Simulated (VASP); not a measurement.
# MoS2 in VASP: single point with HSE06

Aim: the single point of MoS2 with HSE06.

Everything below comes from runs of VASP 6.6.1. Logs are shortened: lines on timing, memory, paths and dates and some standing lists are left out, and cuts for length are marked.

### 1 Starting point

The cell holds a slab with vacuum, 3 atoms: a = 3.160 Å, b = 3.160 Å, c = 20.000 Å, α = 90.00°, β = 90.00°, γ = 120.00°.

### 2 Single point, HSE06

Input file POSCAR:

```
MoS2                                    
1.0
    3.1600000000      0.0000000000      0.0000000000
   -1.5800000000      2.7366402760      0.0000000000
    0.0000000000      0.0000000000     20.0000000000
  Mo              S             
     1     2
Direct
     0.3333333332999970    0.6666666667000030    0.5000000000000000
     0.6666666667000030    0.3333333332999970    0.5784906813796732
     0.6666666667000030    0.3333333332999970    0.4215093186203268
```

Input file INCAR.step1:

```
  ALGO = Normal
  EDIFF = 1E-5
  ENCUT = 520
  GGA = PE
  ISIF = 2
  ISMEAR = -1
  LASPH = True
  LCHARG = False
  LREAL = False
  LWAVE = True
  NELM = 60
  PREC = Accurate
  SIGMA = 0.05
```

Input file INCAR.step2:

```
  ALGO = Normal
  EDIFF = 1E-7
  ENCUT = 520
  GGA = PE
  HFSCREEN = 0.2
  ISIF = 2
  ISMEAR = -1
  ISTART = 1
  LASPH = True
  LCHARG = False
  LHFCALC = True
  LREAL = False
  LWAVE = False
  NELM = 60
  PREC = Accurate
  PRECFOCK = Fast
  SIGMA = 0.05
```

Input file KPOINTS:

```
k-points
0
Gamma
  6 6 1
```

Potentials or basis: VASP PAW PBE potentials, release 64 (Mo_sv, S).

Run with:

```bash
$ cat potpaw_PBE.64/Mo_sv/POTCAR potpaw_PBE.64/S/POTCAR > POTCAR
$ cp INCAR.step1 INCAR
$ mpirun -np 1 vasp_std > vasp.out
$ cp INCAR.step2 INCAR
$ mpirun -np 1 vasp_std > vasp.out
```

OUTCAR:

```text
EDIFF = 1E-7
   ENCUT = 520
   GGA = PE
   HFSCREEN = 0.2
   ISIF = 2
   ISMEAR = -1
   ISTART = 1
   LASPH = True
   LHFCALC = True
   LREAL = False
   NELM = 60
   PREC = Accurate
   PRECFOCK = Fast

 ion  position               nearest neighbor table
   1  0.333  0.667  0.500-   2 2.41   3 2.41   2 2.41   3 2.41   2 2.41   3 2.41
   2  0.667  0.333  0.578-   1 2.41   1 2.41   1 2.41
   3  0.667  0.333  0.422-   1 2.41   1 2.41   1 2.41

  LATTYP: Found a hexagonal cell.
 ALAT       =     3.1600000000
 C/A-ratio  =     6.3291139241

  Lattice vectors:

 A1 = (   3.1600000000,   0.0000000000,   0.0000000000)
 A2 = (  -1.5800000000,   2.7366402760,   0.0000000000)
 A3 = (   0.0000000000,   0.0000000000,  20.0000000000)

Analysis of symmetry for initial positions (statically):
=====================================================================
 Subroutine PRICEL returns:
 Original cell was already a primitive cell.

 Routine SETGRP: Setting up the symmetry group for a
 hexagonal supercell.

 Subroutine GETGRP returns: Found 12 space group operations
 (whereof 12 operations were pure point group operations)
 out of a pool of 24 trial point group operations.

The static configuration has the point symmetry D_3h.

Analysis of symmetry for dynamics (positions and initial velocities):
=====================================================================
 Subroutine PRICEL returns:
 Original cell was already a primitive cell.

 Routine SETGRP: Setting up the symmetry group for a
 hexagonal supercell.

 Subroutine GETGRP returns: Found 12 space group operations
 (whereof 12 operations were pure point group operations)
 out of a pool of 24 trial point group operations.

The dynamic configuration has the point symmetry D_3h.

 Subroutine INISYM returns: Found 12 space group operations
 (whereof 12 operations are pure point group operations),
 and found     1 'primitive' translations

----------------------------------------------------------------------------------------

                                     Primitive cell

  volume of cell :     172.9557

  direct lattice vectors                    reciprocal lattice vectors
     3.160000000  0.000000000  0.000000000     0.316455696  0.182705781  0.000000000
    -1.580000000  2.736640276  0.000000000     0.000000000  0.365411563  0.000000000
     0.000000000  0.000000000 20.000000000     0.000000000  0.000000000  0.050000000

  length of vectors
     3.160000000  3.160000000 20.000000000     0.365411563  0.365411563  0.050000000

  position of ions in fractional coordinates (direct lattice)
     0.333333333  0.666666667  0.500000000
     0.666666667  0.333333333  0.578490681
     0.666666667  0.333333333  0.421509319

  ion indices of the primitive-cell ions
   primitive index   ion index
                 1           1
                 2           2
                 3           3

----------------------------------------------------------------------------------------

 KPOINTS: k-points

Automatic generation of k-mesh.
 Grid dimensions read from file:
 generate k-points for:    6    6    1

 Generating k-lattice:

  Cartesian coordinates                     Fractional coordinates (reciprocal lattice)
     0.052742616  0.030450964  0.000000000     0.166666667  0.000000000  0.000000000
     0.000000000  0.060901927  0.000000000     0.000000000  0.166666667  0.000000000
     0.000000000  0.000000000  0.050000000     0.000000000  0.000000000  1.000000000

  Length of vectors
     0.060901927  0.060901927  0.050000000

  Shift w.r.t. Gamma in fractional coordinates (k-lattice)
     0.000000000  0.000000000  0.000000000

 Subroutine IBZKPT returns following result:
 ===========================================

 Found      7 irreducible k-points:

 Following reciprocal coordinates:
            Coordinates               Weight
  0.000000  0.000000  0.000000      1.000000
  0.166667  0.000000  0.000000      6.000000
  0.333333  0.000000  0.000000      6.000000
  0.500000  0.000000  0.000000      3.000000
  0.166667  0.166667  0.000000      6.000000
  0.333333  0.166667  0.000000     12.000000
  0.333333  0.333333  0.000000      2.000000
   k-points           NKPTS =      7   k-points in BZ     NKDIM =     36   number of bands    NBANDS=     17
   number of dos      NEDOS =    301   number of ions     NIONS =      3
   total plane-waves  NPLWV =  86400
   dimension x,y,z NGX =    24 NGY =   24 NGZ =  150
   dimension x,y,z NGXF=    48 NGYF=   48 NGZF=  300
   ions per type =               1   2
   NGX,Y,Z   is equivalent  to a cutoff of  12.63, 12.63, 12.47 a.u.
   NGXF,Y,Z  is equivalent  to a cutoff of  25.25, 25.25, 24.94 a.u.
 SYSTEM =  unknown system
   PREC   = accura    normal or accurate (medium, high low for compatibility)
   ISTART =      1    job   : 0-new  1-cont  2-samecut
   ICHARG =      0    charge: 1-file 2-atom 10-const
   ISPIN  =      1    spin polarized calculation?
   LNONCOLLINEAR =      F non collinear calculations
   LSORBIT =      F    spin-orbit coupling
   LASPH  =      T    aspherical Exc in radial PAW
   ENCUT  =  520.0 eV  38.22 Ry    6.18 a.u.   5.88  5.88 37.19*2*pi/ulx,y,z
   NELM   =     60;   NELMIN=  2; NELMDL=  0     # of ELM steps
   EDIFF  = 0.1E-06   stopping-criterion for ELM
   LREAL  =      F    real-space projection
   EDIFFG = 0.1E-05   stopping-criterion for IOM
   NSW    =      0    number of steps for IOM
   IBRION =     -1    ionic relax: 0-MD 1-quasi-New 2-CG
   NFREE  =      0    steps in history (QN), initial steepest desc. (CG)
   ISIF   =      2    stress and relaxation
   ISYM   =      3    0-nonsym 1-usesym 2-fastsym
   POTIM  = 0.5000    time-step for ionic-motion
   TEBEG  =    0.0;   TEEND  =   0.0 temperature during run
   PSTRESS=    0.0 pullay stress
   NELECT =      26.0000    total number of electrons
   NUPDOWN=      -1.0000    fix difference up-down
   EMIN   =  10.00;   EMAX   =-10.00  energy-range for DOS
   EFERMI =   0.00;   METHOD = LEGACY
   ISMEAR =    -1;   SIGMA  =   0.05  broadening in eV -4-tet -1-fermi 0-gaus
   EFERMI_NEDOS =   21; number of points for ismear=-14 and -15
   IALGO  =     38    algorithm
   IMIX   =      1    mixing-type and parameters
     AMIX     =   0.40;   BMIX     =  1.00
     AMIX_MAG =   1.60;   BMIX_MAG =  1.00
  volume/ion in A,a.u.               =      57.65       389.05
  Fermi-wavevector in a.u.,A,eV,Ry     =   0.870471  1.644952 10.309405  0.757720
  Thomas-Fermi vector in A             =   1.989441
   LORBIT       =      0    0 simple, 1 ext, 2 COOP (PROOUT), +10 PAW based schemes
   GGA     = PE    functional components
   LHFCALC =     T    Hartree Fock is set to
   PRECFOCK=fast      Normal, Fast or Accurate (Low or Medium for compatibility)
   ENCUT4O =  -1.0   cutoff for four orbital integrals eV
   NKREDX  =     1    reduce k-point grid by
   NKREDY  =     1    reduce k-point grid by
   NKREDZ  =     1    reduce k-point grid by
   AEXX    =    0.2500 exact exchange contribution
   HFSCREEN=    0.2000 screening length (either q_TF or 0.3 A-1)
   HFSCREENC=   0.2000 screening length for correlation (either q_TF or 0.3 A-1)
   ENCUTFOCK=  -1.0 apply spherical cutoff to Coloumb kernel
   IVDW    =     0    specifies the selected vdW correction
   LEPSILON=     F    determine dielectric tensor
   LRPA    =     F    only Hartree local field effects (RPA)
 non-spin polarized calculation
  energy-cutoff  :      520.00
  volume of cell :      172.96
 maximum number of plane-waves:      4676
 NGX is ok and might be reduce to    24
  NGX = 14; NGY = 14; NGZ = 90

 number of electron      26.0000001 magnetization

 Free energy of the ion-electron system (eV)
  ---------------------------------------------------
  ext. energy  EPLUGINS =         0.00000000
  ---------------------------------------------------
  free energy    TOTEN  =       -26.24096814 eV

  energy without entropy =      -26.24096814  energy(sigma->0) =      -26.24096814

 E-fermi :  -1.2588     XC(G=0):  -3.1734

 val. band max:       -2.3708973240   @ k =   0.3333   0.3333   0.0000
 cond. band min:      -0.1119314764   @ k =   0.3333   0.3333   0.0000
 fundamental gap:      2.2589658476
 Fermi energy:        -1.2587988465

 k-point     1 :       0.0000    0.0000    0.0000
  band No.  band energies     occupation
      1     -67.2644      2.00000
      2     -39.9991      2.00000
      3     -39.7260      2.00000
      4     -39.7260      2.00000
      5     -18.1378      2.00000
      6     -16.7041      2.00000
      7      -8.8340      2.00000
      8      -5.3558      2.00000
      9      -5.3558      2.00000
     10      -4.5721      2.00000
     11      -4.0126      2.00000
     12      -4.0126      2.00000
     13      -2.5199      2.00000
     14       1.1932      0.00000
     15       1.1932      0.00000
     16       1.4159      0.00000
     17       1.4159      0.00000

 k-point     2 :       0.1667    0.0000    0.0000
  band No.  band energies     occupation
      1     -67.2522      2.00000
      2     -39.9752      2.00000
      3     -39.8490      2.00000
      4     -39.7540      2.00000
      5     -17.6885      2.00000
      6     -16.5186      2.00000
      7      -8.3488      2.00000
      8      -6.2249      2.00000
      9      -5.7286      2.00000
     10      -4.8871      2.00000
     11      -4.6495      2.00000
     12      -3.7354      2.00000
     13      -2.8273      2.00000
     14       0.5856      0.00000
     15       0.9727      0.00000
     16       1.0054      0.00000
     17       1.8623      0.00000

 k-point     3 :       0.3333    0.0000    0.0000
  band No.  band energies     occupation
      1     -67.2277      2.00000
      2     -40.0887      2.00000
      3     -39.9268      2.00000
      4     -39.8097      2.00000
      5     -16.6408      2.00000
      6     -16.0937      2.00000
      7      -8.3553      2.00000
      8      -7.1614      2.00000
      9      -6.8871      2.00000
     10      -5.5808      2.00000
     11      -4.3952      2.00000
     12      -3.9360      2.00000
     13      -3.5575      2.00000
     14       0.5408      0.00000
     15       0.6222      0.00000
     16       1.8934      0.00000
     17       2.6770      0.00000

 k-point     4 :       0.5000    0.0000    0.0000
  band No.  band energies     occupation
      1     -67.2153      2.00000
      2     -40.2056      2.00000
      3     -39.9024      2.00000
      4     -39.8374      2.00000
      5     -15.9895      2.00000
      6     -15.8438      2.00000
      7      -8.9795      2.00000
      8      -7.8614      2.00000
      9      -7.0893      2.00000
     10      -5.9540      2.00000
     11      -4.6933      2.00000
     12      -3.5044      2.00000
     13      -3.1985      2.00000
     14       0.6220      0.00000
     15       1.1701      0.00000
     16       2.4034      0.00000
     17       2.9109      0.00000

 k-point     5 :       0.1667    0.1667    0.0000
  band No.  band energies     occupation
      1     -67.2338      2.00000
      2     -40.0067      2.00000
      3     -39.9391      2.00000
      4     -39.8192      2.00000
      5     -16.9304      2.00000
      6     -16.2046      2.00000
      7      -7.9952      2.00000
      8      -6.7870      2.00000
      9      -6.5441      2.00000
     10      -6.0325      2.00000
     11      -4.6401      2.00000
     12      -3.7233      2.00000
     13      -3.3360      2.00000
     14       0.1553      0.00000
     15       0.8245      0.00000
     16       1.1230      0.00000
     17       2.7726      0.00000

 k-point     6 :       0.3333    0.1667    0.0000
  band No.  band energies     occupation
      1     -67.2154      2.00000
      2     -40.1449      2.00000
      3     -39.9026      2.00000
      4     -39.9001      2.00000
      5     -16.0135      2.00000
      6     -15.8249      2.00000
      7      -8.4498      2.00000
      8      -7.9396      2.00000
      9      -6.8104      2.00000
     10      -6.0791      2.00000
     11      -5.1080      2.00000
     12      -4.4909      2.00000
     13      -2.9529      2.00000
     14       0.4829      0.00000
     15       1.2361      0.00000
     16       1.8112      0.00000
     17       3.0723      0.00000

 k-point     7 :       0.3333    0.3333    0.0000
  band No.  band energies     occupation
      1     -67.2092      2.00000
      2     -40.0769      2.00000
      3     -40.0421      2.00000
      4     -39.8906      2.00000
      5     -15.6777      2.00000
      6     -15.6580      2.00000
      7      -8.5229      2.00000
      8      -7.6862      2.00000
      9      -6.9986      2.00000
     10      -6.5076      2.00000
     11      -5.7257      2.00000
     12      -5.0118      2.00000
     13      -2.3709      2.00000
     14      -0.1119      0.00000
     15       1.4498      0.00000
     16       2.0324      0.00000
     17       3.6393      0.00000

------------------------ aborting loop because EDIFF is reached ----------------------------------------

  FORCE on cell =-STRESS in cart. coord.  units (eV):
  Direction    XX          YY          ZZ          XY          YZ          ZX
  --------------------------------------------------------------------------------------
  -------------------------------------------------------------------------------------
  Total       -0.9004611     -0.9004611     -1.7414621     -0.0000000      0.0000000     -0.0000000
  in kB       -8.3414344     -8.3414344    -16.1320598     -0.0000000      0.0000000     -0.0000000
  external PRESSURE =     -10.9383095 kB  Pullay stress =       0.0000000 kB

 VOLUME and BASIS-vectors are now :
 -----------------------------------------------------------------------------
  energy-cutoff  :      520.00
  volume of cell :      172.96
      direct lattice vectors                 reciprocal lattice vectors
     3.160000000  0.000000000  0.000000000     0.316455696  0.182705781  0.000000000
    -1.580000000  2.736640276  0.000000000     0.000000000  0.365411563  0.000000000
     0.000000000  0.000000000 20.000000000     0.000000000  0.000000000  0.050000000

 POSITION                                       TOTAL-FORCE (eV/Angst)
 -----------------------------------------------------------------------------------
     -0.00000      1.82443     10.00000        -0.000000      0.000000      0.000000
      1.58000      0.91221     11.56981         0.000000     -0.000000     -0.544714
      1.58000      0.91221      8.43019         0.000000      0.000000      0.544714
 -----------------------------------------------------------------------------------
    total drift:                                0.000000     -0.000000     -0.000000

  FREE ENERGIE OF THE ION-ELECTRON SYSTEM (eV)
  ---------------------------------------------------
  free  energy   TOTEN  =       -26.2409681413 eV

  energy  without entropy=      -26.2409681413  energy(sigma->0) =      -26.24096814
```

Wall time 14 min (1 thread of Intel Xeon Platinum 8488C (Sapphire Rapids), shared host); peak memory 0.39 GiB.

What came out:

```
Free energy            : -26.2410 eV
Largest force          : 0.545 eV/Å
Band gap on the k mesh : 2.26 eV, direct
```

Forces on the atoms (eV/Å):
```
Mo   0.000  0.000  0.000
S    0.000  0.000 -0.545
S    0.000  0.000  0.545
```

Caveat: the PAW data sets were made with another functional, which shifts forces and pressure a little.
